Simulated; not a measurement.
The base level is DFT PBE, scalar-relativistic, plane waves, PAW. All cells share a 420 eV cutoff and Γ-centred k meshes spaced about 0.3 Å⁻¹ or finer (0.25 for metals, 2π included). No spin polarisation.

Structures of Mg2BeS3, relaxed with PBE:

A.

```
Mg Be S
1.0
     3.30337   -5.80728    0.00000
     3.30337    5.80728    0.00000
    -2.02168    0.00000    6.21046
Mg Be S
4 2 6
Direct
  0.41407 0.58347 0.50022
  0.58347 0.41407 0.00022
  0.24225 0.75859 0.99939
  0.75859 0.24225 0.49939
  0.91963 0.07431 0.99489
  0.07431 0.91963 0.49489
  0.04018 0.17156 0.34609
  0.57256 0.74333 0.89270
  0.17156 0.04018 0.84609
  0.74333 0.57256 0.39270
  0.34535 0.88471 0.39171
  0.88471 0.34535 0.89171
```

B.

```
Mg Be S
1.0
    -1.89319    5.75025    2.74714
     1.89319   -5.75025    2.74714
     1.89319    5.75025   -2.74714
Mg Be S
2 1 3
Direct
  0.33661 0.99832 0.33829
  0.66004 0.99832 0.66171
  0.99394 0.99394 0.00000
  0.92940 0.77727 0.15214
  0.62513 0.77727 0.84786
  0.20488 0.70488 0.50000
```

C.

```
Mg Be S
1.0
     5.79846   -3.34551    0.00000
     5.79846    3.34551    0.00000
     0.00000    0.00000    6.13370
Mg Be S
4 2 6
Direct
  0.48885 0.83408 0.49836
  0.51115 0.16592 0.99836
  0.16592 0.51115 0.49836
  0.83408 0.48885 0.99836
  0.15598 0.84402 0.99547
  0.84402 0.15598 0.49547
  0.16611 0.53401 0.09682
  0.46599 0.83389 0.09682
  0.86910 0.13090 0.14618
  0.83389 0.46599 0.59682
  0.53401 0.16611 0.59682
  0.13090 0.86910 0.64618
```

With PBE the energies per atom relative to A are: B +9 meV, C −19 meV.

Question: Does r2SCAN, as single points on these cells at 500 eV, keep the order?

Answer: Two of them come within 10 meV/atom on cells that aren't relaxed at this level, so their order isn't resolved.

```tsv
cell	group	coarse PBE screen (meV/atom, to 10)	PBE, fine mesh (meV/atom)	r2SCAN at the PBE cell (meV/atom)	r2SCAN pressure (GPa)	gap PBE (eV)	gap r2SCAN (eV)
A	Cc	0	0	0	-0.9	3.44	3.87
B	Imm2	10	9	9	-0.9	3.37	3.83
C	Cmc2_1	-20	-19	-19	-0.9	3.74	4.43
```

Energies count from A, gaps are read on the mesh, and pressure is positive in compression.

Kohn–Sham gaps at this level usually fall short of measured ones. With atoms moved at random, A, B and C came back.

Wall times, where recorded: r2SCAN single point (3 runs, 6 to 12 atoms), 44 to 56 s each on one thread; PBE cell relaxation (3 runs, 6 to 12 atoms), 91 s to 1.7 min each on one thread; PBE phonon run, 5.6 min on 3 threads. They ran on Intel Xeon Platinum 8259CL (Skylake/Cascade Lake). Launch command of the longest: `dft run input.yaml --threads 3 --pin off --max-ram 7680MiB --backend cpu --events-out ev --progress --plain --runs-dir out`. Each time covers all that its run computed. The hosts were shared with other jobs. The program was a development build.
